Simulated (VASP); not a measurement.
# Settings for AsH₃: nudged elastic band

AsH₃, molecule in box, 4 atoms in the cell. RPBE, nudged elastic band; PAW potentials As, H (PBE set). VASP 6.6.1.

Wanted: barrier within 0.02 eV.

Path: AsH3 inversion; Moving images: 3.

The series start from Cutoff ENCUT (eV): 250; SCF threshold EDIFF (eV): 1e-5; PREC: Normal; LREAL: no. Each series keeps the choices made before it, and each single choice may use up half of a tolerance. Times cover all steps of a run.

## Cutoff ENCUT (eV)

| Cutoff ENCUT (eV) | Barrier (eV) |
|---|---|
| 200 | 1.812 |
| 250 | 1.831 |
| 300 | 1.832 |
| 350 | 1.831 |
| 400 (reference) | 1.833 |

Chosen: 250, the loosest value from which every tighter one stays within half of the tolerance.

## SCF threshold EDIFF (eV)

| SCF threshold EDIFF (eV) | Barrier (eV) |
|---|---|
| 0.001 | 1.830 |
| 0.0001 | 1.831 |
| 1e-5 | 1.831 |
| 1e-6 (reference) | 1.831 |

Chosen: 0.001.

## PREC

| PREC | Barrier (eV) |
|---|---|
| Normal | 1.830 |
| Accurate | 1.830 |

Chosen: Normal.

## LREAL

| LREAL | Barrier (eV) |
|---|---|
| no | 1.830 |
| Auto | 1.830 |

Chosen: no.

## All choices together

| Input | Barrier (eV) |
|---|---|
| chosen settings | 1.830 |
| reference settings throughout | 1.833 |

The tolerance is met.

## The input

INCAR.step1:
```
SYSTEM = AsH3
PREC = Normal
ENCUT = 250
EDIFF = 0.001
ISMEAR = 0
SIGMA = 0.01
ISYM = 0
LREAL = .False.
LASPH = .True.
NELM = 100
ALGO = Normal
LWAVE = .False.
LCHARG = .False.
GGA = RP
IBRION = 2
NSW = 100
ISIF = 2
EDIFFG = -0.02
POTIM = 0.5
```

INCAR.step3, as INCAR.step1 but for:
```
- IBRION = 2
- NSW = 100
- ISIF = 2
- EDIFFG = -0.02
- POTIM = 0.5
+ IBRION = 1
+ POTIM = 0.3
+ NSW = 200
+ EDIFFG = -0.05
+ SPRING = -5
+ IMAGES = 3
```

KPOINTS:
```
k-points
0
Gamma
  1 1 1
```

00/POSCAR:
```
AsH3
1.0
    9.0000000000      0.0000000000      0.0000000000
    0.0000000000      9.5000000000      0.0000000000
    0.0000000000      0.0000000000      9.0000000000
As H
1 3
Direct
    0.4581454329      0.4999999814      0.5732078592
    0.5994046807      0.4999999915      0.4755985489
    0.3874999303      0.6159055559      0.4755967741
    0.3874999560      0.3840944712      0.4755968178
```

01/POSCAR:
```
AsH3
1.0
    9.0000000000      0.0000000000      0.0000000000
    0.0000000000      9.5000000000      0.0000000000
    0.0000000000      0.0000000000      9.0000000000
As H
1 3
Direct
    0.4581409825      0.4999999917      0.5385371108
    0.6148991110      0.4999999958      0.4871547383
    0.3797549472      0.6286156055      0.4871540648
    0.3797549593      0.3713844070      0.4871540862
```

02/POSCAR:
```
AsH3
1.0
    9.0000000000      0.0000000000      0.0000000000
    0.0000000000      9.5000000000      0.0000000000
    0.0000000000      0.0000000000      9.0000000000
As H
1 3
Direct
    0.4581375000      0.5000000000      0.5000000000
    0.6255875000      0.5000000000      0.5000000000
    0.3744125000      0.6373835352      0.5000000000
    0.3744125000      0.3626164648      0.5000000000
```

03/POSCAR:
```
AsH3
1.0
    9.0000000000      0.0000000000      0.0000000000
    0.0000000000      9.5000000000      0.0000000000
    0.0000000000      0.0000000000      9.0000000000
As H
1 3
Direct
    0.4581409508      0.4999999992      0.4614610488
    0.6148996077      0.4999999998      0.5128459442
    0.3797547216      0.6286160035      0.5128465002
    0.3797547200      0.3713839975      0.5128465068
```

04/POSCAR:
```
AsH3
1.0
    9.0000000000      0.0000000000      0.0000000000
    0.0000000000      9.5000000000      0.0000000000
    0.0000000000      0.0000000000      9.0000000000
As H
1 3
Direct
    0.4581453745      0.4999999976      0.4267884957
    0.5994052803      0.4999999995      0.5244028031
    0.3874996739      0.6159060306      0.5244043442
    0.3874996713      0.3840939722      0.5244043570
```

POSCAR.step1:
```
AsH3
1.0
    9.0000000000      0.0000000000      0.0000000000
    0.0000000000      9.5000000000      0.0000000000
    0.0000000000      0.0000000000      9.0000000000
As H
1 3
Direct
    0.4581375000      0.5000000000      0.5716593143
    0.5987469208      0.5000000000      0.4761135619
    0.3878327896      0.6153623130      0.4761135619
    0.3878327896      0.3846376870      0.4761135619
```

POSCAR.step2:
```
AsH3
1.0
    9.0000000000      0.0000000000      0.0000000000
    0.0000000000      9.5000000000      0.0000000000
    0.0000000000      0.0000000000      9.0000000000
As H
1 3
Direct
    0.4581375000      0.5000000000      0.4283406857
    0.5987469208      0.5000000000      0.5238864381
    0.3878327896      0.6153623130      0.5238864381
    0.3878327896      0.3846376870      0.5238864381
```

Commands (each step's output is kept before the next begins):
```
cat potpaw_PBE.64/As/POTCAR potpaw_PBE.64/H/POTCAR > POTCAR
cp INCAR.step1 INCAR
cp POSCAR.step1 POSCAR
mpirun -np 2 vasp_gam > vasp.out
cp POSCAR.step2 POSCAR
mpirun -np 2 vasp_gam > vasp.out
# 00 and 04 hold the relaxed ends, the second shifted as a whole so that the mean position stays; the images between are interpolated (pair-distance (IDPP), through a guessed midpoint)
cp INCAR.step3 INCAR
mpirun -np 3 vasp_gam > vasp.out
```

The chosen input took VASP 6.6.1 18 s on 3 cores (Intel Xeon 6975P-C (Granite Rapids)), a shared host.
